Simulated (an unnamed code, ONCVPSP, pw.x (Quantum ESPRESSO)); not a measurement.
What a changed setting does to a pw.x run (bcc Si)

Potential: optimised norm-conserving Vanderbilt (ONCV), ONCVPSP 4.0.1.1 (patched build), LDA (Perdew-Wang 92); core [Ne], reference 3s2 3p2; waves: 3s: rc 1.75 bohr, ncon 4, nbas 9, qcut 4.2 1/bohr, 3 projectors, debl 1.2 Ha; 3p: rc 1.80 bohr, ncon 4, nbas 8, qcut 4.6 1/bohr, 2 projectors, debl 2.7 Ha; d scattering state at 0.29 Ha: rc 1.90 bohr, ncon 5, nbas 8, qcut 4.7 1/bohr, 1 projector; local part: polynomial inside 1.10 bohr (lpopt 5, dvloc0 3 Ha); core correction: none.

The reference run (k-mesh 15³, cutoffs 40/160 Ry, Fermi–Dirac 0.01 Ry, mixing_beta 0.4, conv_thr 1e-9, no spin) gives -0.01 GPa at 14.087 Å³/atom, where all-electron LAPW gives 0.22 GPa. This run, with its own iteration cap, changes k-mesh points per axis to 1, a wrong or extreme entry chosen on purpose.

```
&control
  calculation='scf', prefix='x', pseudo_dir='./', outdir='./tmp', tstress=.true., disk_io='none'
/
&system
  ibrav=0, nat=1, ntyp=1, ecutwfc=40, ecutrho=160, nbnd=9,
  occupations='smearing', smearing='fd', degauss=0.01
/
&electrons
  conv_thr=1e-09, mixing_beta=0.4, electron_maxstep=70
/
ATOMIC_SPECIES
Si 1.0 Si.UPF
CELL_PARAMETERS angstrom
  -1.52143303 1.52143303 1.52143303
  1.52143303 -1.52143303 1.52143303
  1.52143303 1.52143303 -1.52143303
ATOMIC_POSITIONS crystal
Si 0.0000 0.0000 0.0000
K_POINTS automatic
1 1 1 0 0 0
```

```bash
pw.x < Si.scf.in > Si.scf.out
```

**Question.** How does the run end?

**Answer.** It converges in 8 iterations; the free energy moves by +16.75 eV/atom and the pressure by +245.87 GPa. The result is not a property of the crystal.

```
Message from routine setup:
     using ibrav=0 with symmetry is DISCOURAGED, use correct ibrav instead
     lattice parameter (alat)  =       4.9798  a.u.
     unit-cell volume          =      95.0638 (a.u.)^3
     number of electrons       =         4.00
     number of Kohn-Sham states=            9
     kinetic-energy cutoff     =      40.0000  Ry
     charge density cutoff     =     160.0000  Ry
     scf convergence threshold =      1.0E-09
     Exchange-correlation= SLA  PW   NOGX NOGC
     number of k points=     1  Fermi-Dirac smearing, width (Ry)=  0.0100
     iteration #  1     ecut=    40.00 Ry     beta= 0.40
     total energy              =      -6.67974861 Ry
     estimated scf accuracy    <       0.05788437 Ry
     iteration #  2     ecut=    40.00 Ry     beta= 0.40
     total energy              =      -6.67492762 Ry
     estimated scf accuracy    <       0.01834958 Ry
     iteration #  3     ecut=    40.00 Ry     beta= 0.40
     total energy              =      -6.67578065 Ry
     estimated scf accuracy    <       0.00003025 Ry
     [... 2 iterations left out ...]
     iteration #  6     ecut=    40.00 Ry     beta= 0.40
     total energy              =      -6.67579599 Ry
     estimated scf accuracy    <       0.00000001 Ry
     iteration #  7     ecut=    40.00 Ry     beta= 0.40
     total energy              =      -6.67579599 Ry
     estimated scf accuracy    <          1.3E-09 Ry
     iteration #  8     ecut=    40.00 Ry     beta= 0.40
     the Fermi energy is    22.9804 ev
!    total energy              =      -6.67579599 Ry
     estimated scf accuracy    <          2.9E-11 Ry
     smearing contrib. (-TS)   =      -0.03866448 Ry
     The total energy is F=E-TS. E is the sum of the following terms:
     one-electron contribution =       5.87926543 Ry
     hartree contribution      =       0.16437330 Ry
     xc contribution           =      -2.55453070 Ry
     ewald contribution        =     -10.12623954 Ry
     convergence has been achieved in   8 iterations
          total   stress  (Ry/bohr**3)                   (kbar)     P=     2458.55
     Message from routine punch:
     Nothing written, as per user request (disk_io='none')
```

The run took about 1.1 s on one core of a shared host (Intel(R) Xeon(R) 6975P-C, 192 threads, 756 GiB, load 345).

Quantum ESPRESSO was version 7.5.
